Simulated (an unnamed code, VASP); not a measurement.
# Si24H7F: VASP beside the unnamed code, part 2 of 2

Wanted: the spread between two codes on one cell, functional and k mesh. Of the first pair: The structure shown is the start of the unnamed-code relaxation below; VASP solves that cell, so the two are compared at the walk's first step.

VASP 6.6.1 and the unnamed code.

So far. Step 4 (Side by side): The forces differ by 30 meV/Å r.m.s., which is 4.0 % of the r.m.s. force of 0.754 eV/Å (both taken over all components). Where the cell holds vacuum, a pressure given here is an average over it and none of the material. Step 5 (unnamed code: relaxation, PBE): This is the run of step 2 again, met here at its other cell.

### 6. VASP: single point, PBE, relaxed atoms in a fixed cell, pair 2

Level of this step: PBE; plane waves and PAW (F, H, Si) (VASP).

The same cell, functional, mesh and smearing now go to VASP, with its own data sets.

The input, INCAR:

```
SYSTEM = Si24H7F
PREC = Accurate
ENCUT = 520
EDIFF = 1E-06
NELM = 120
ISMEAR = -1
SIGMA = 0.02
LREAL = Auto
ALGO = Normal
GGA = PE
NBANDS = 80
LORBIT = 11
LWAVE = .FALSE.
LCHARG = .FALSE.
ISIF = 2
LDIPOL = .TRUE.
IDIPOL = 3
DIPOL = 0.5 0.5 0.497
LVHAR = .TRUE.
LASPH = .TRUE.
GGA_COMPAT = .FALSE.
EFERMI = MIDGAP
NELMDL = -8
KPAR = 2
```

The input, POSCAR:

```
Si24H7F
1.0
    7.6791796437      0.0000000000      0.0000000000
    3.8395898218      6.6503646517      0.0000000000
    0.0000000000      0.0000000000     24.1437769138
F H Si
1 7 24
Direct
    0.0000000000      0.0000000000      0.7103870492
    0.5003379573      0.9993240854      0.7061410603
    0.9993240854      0.5003379573      0.7061410603
    0.5003379573      0.5003379573      0.7061410603
    0.0000000000      0.0000000000      0.2899297830
    0.5000000000      0.0000000000      0.2899297830
    0.0000000000      0.5000000000      0.2899297830
    0.5000000000      0.5000000000      0.2899297830
    0.0000000000      0.0000000000      0.6426013714
    0.4998445773      0.0003108454      0.6439227473
    0.0003108454      0.4998445773      0.6439227473
    0.4998445773      0.4998445773      0.6439227473
    0.8326766655      0.3346466690      0.6116074229
    0.3333333333      0.3333333333      0.6117854794
    0.8326766655      0.8326766655      0.6116074229
    0.3346466690      0.8326766655      0.6116074229
    0.8335053386      0.3329893227      0.5136775384
    0.3333333333      0.3333333333      0.5139546671
    0.8335053386      0.8335053386      0.5136775384
    0.3329893227      0.8335053386      0.5136775384
    0.1667920880      0.1667920880      0.4806452123
    0.6664158241      0.1667920880      0.4806452123
    0.1667920880      0.6664158241      0.4806452123
    0.6666666667      0.6666666667      0.4806390922
    0.1666666667      0.1666666667      0.3828627570
    0.6666666667      0.1666666667      0.3828627570
    0.1666666667      0.6666666667      0.3828627570
    0.6666666667      0.6666666667      0.3828627570
    0.0000000000      0.0000000000      0.3504008520
    0.5000000000      0.0000000000      0.3504008520
    0.0000000000      0.5000000000      0.3504008520
    0.5000000000      0.5000000000      0.3504008520
```

The input, KPOINTS:

```
Automatic mesh
0
Gamma
3 3 1
0 0 0
```

PAW data sets: F, H and Si (PBE family, release 64).

Command:

```bash
$ mpirun -np 4 vasp_std
```

The program printed:

```text
[... set-up lines as in an earlier step ...]
 entering main loop
       N       E                     dE             d eps       ncg     rms          rms(c)
DAV:   1     0.544572233281E+03    0.54457E+03   -0.36595E+04   480   0.102E+03
DAV:   2    -0.932456410787E+02   -0.63782E+03   -0.61339E+03   664   0.190E+02
DAV:   3    -0.160612512031E+03   -0.67367E+02   -0.66543E+02   560   0.618E+01
DAV:   4    -0.163231170365E+03   -0.26187E+01   -0.26094E+01   664   0.141E+01
[...]
DAV:  28    -0.158363654952E+03   -0.28162E-05   -0.12001E-07   448   0.857E-04    0.242E-04
DAV:  29    -0.158363657058E+03   -0.21064E-05   -0.12820E-07   416   0.101E-03    0.631E-04
DAV:  30    -0.158363657759E+03   -0.70010E-06   -0.70407E-08   400   0.129E-03
   1 F= -.15836366E+03 E0= -.15836366E+03  d E =-.734196E-12
```

From OUTCAR (step 6):

```text
  Total        5.8074698      5.8074698      4.2217115     -0.0000000      0.0000000      0.0000000
  in kB        7.5462649      7.5462649      5.4857200     -0.0000000      0.0000000      0.0000000
  external PRESSURE =       6.8594166 kB  Pullay stress =       0.0000000 kB

 POSITION                                       TOTAL-FORCE (eV/Angst)
 -----------------------------------------------------------------------------------
      0.00000      0.00000     17.15143         0.000000      0.000000      0.201297
      7.67918      6.64587     17.04891        -0.000000      0.000952     -0.011891
      9.59508      3.32743     17.04891         0.000825     -0.000476     -0.011891
      5.76328      3.32743     17.04891        -0.000825     -0.000476     -0.011891
      0.00000      0.00000      7.00000         0.000000      0.000000     -0.763050
      3.83959      0.00000      7.00000         0.000000     -0.000057     -0.763507
      1.91979      3.32518      7.00000        -0.000049      0.000028     -0.763507
      5.75938      3.32518      7.00000         0.000049      0.000028     -0.763507
      0.00000      0.00000     15.51482         0.000000     -0.000000     -0.203410
      3.83959      0.00207     15.54673        -0.000000      0.000130      0.008021
      1.92159      3.32415     15.54673         0.000113     -0.000065      0.008021
      5.75759      3.32415     15.54673        -0.000113     -0.000065      0.008021
      7.67918      2.22552     14.76651         0.000000     -0.001353     -0.003280
      3.83959      2.21679     14.77081         0.000000     -0.000000     -0.002164
[...]
-----------------------------------------------------------------------------------
    total drift:                                0.000000      0.000000     -0.006982

  FREE ENERGIE OF THE ION-ELECTRON SYSTEM (eV)
  ---------------------------------------------------
  free  energy   TOTEN  =      -158.3636577586 eV

  energy  without entropy=     -158.3636577586  energy(sigma->0) =     -158.36365776

[... 2 parts as in an earlier step ...]

[... 1 further part left out ...]
[key lines of the parts left out:]
E-fermi :  -0.1079
```

### 7. Comparison

Compared:

```csv
quantity,unnamed code,VASP,difference
gap on the k mesh (eV),1.082,1.083,-0.002
```

Forces on 9 of the 32 atoms, those with the largest forces and the largest differences (eV/Å; atoms numbered as in POSCAR):

```csv
atom,"unnamed code x, y, z","VASP x, y, z"
F1,"0.000, 0.000, 0.002","0.000, 0.000, 0.201"
H6,"0.000, 0.000, -0.776","0.000, 0.000, -0.764"
H7,"0.000, 0.000, -0.776","0.000, 0.000, -0.764"
H8,"0.000, 0.000, -0.776","0.000, 0.000, -0.764"
Si9,"0.000, 0.000, -0.001","0.000, 0.000, -0.203"
Si29,"0.000, 0.000, 0.854","0.000, 0.000, 0.843"
Si30,"0.000, -0.002, 0.849","0.000, -0.002, 0.838"
Si31,"-0.002, 0.001, 0.849","-0.002, 0.001, 0.838"
Si32,"0.002, 0.001, 0.849","0.002, 0.001, 0.838"
```

The forces differ by 29 meV/Å r.m.s., which is 12.5 % of the r.m.s. force of 0.234 eV/Å (both taken over all components). A gap on the mesh is an upper bound, since the band edges may lie between its points. Where the cell holds vacuum, a pressure given here is an average over it and none of the material.

### 8. What came out

| Item | Value |
| --- | --- |
| r.m.s. force difference (single point, PBE, start cell, pair 1) | 4.0 % of the r.m.s. force |
| r.m.s. force difference (single point, PBE, relaxed atoms in a fixed cell, pair 2) | 13 % of the r.m.s. force |

In words: The r.m.s. force difference is 13 % of the r.m.s. force (single point, PBE, relaxed atoms in a fixed cell, pair 2), beyond the 3 % picked in this series as the mark of a large difference. What causes the difference of the single point, PBE, start cell, pair 1 pair stays open here. What causes the difference of the single point, PBE, relaxed atoms in a fixed cell, pair 2 pair stays open here. How closely two codes agree says nothing of how well the functional describes the real material.

[Lines on the potential files, build, host, timing and source positions are cut from VASP's logs without a mark.]

[Logs are printed without paths, hosts, clocks, repeated set-up lines and the standing remarks that a program may print on its own settings, such as how far it seeks lower states.]

[Hosts, paths, dates, database ids (printed as entryN), source tags and the programs' standing remarks are cut or masked in the printed files.]

[VASP runs that did not converge can be left out without a line of their own.]
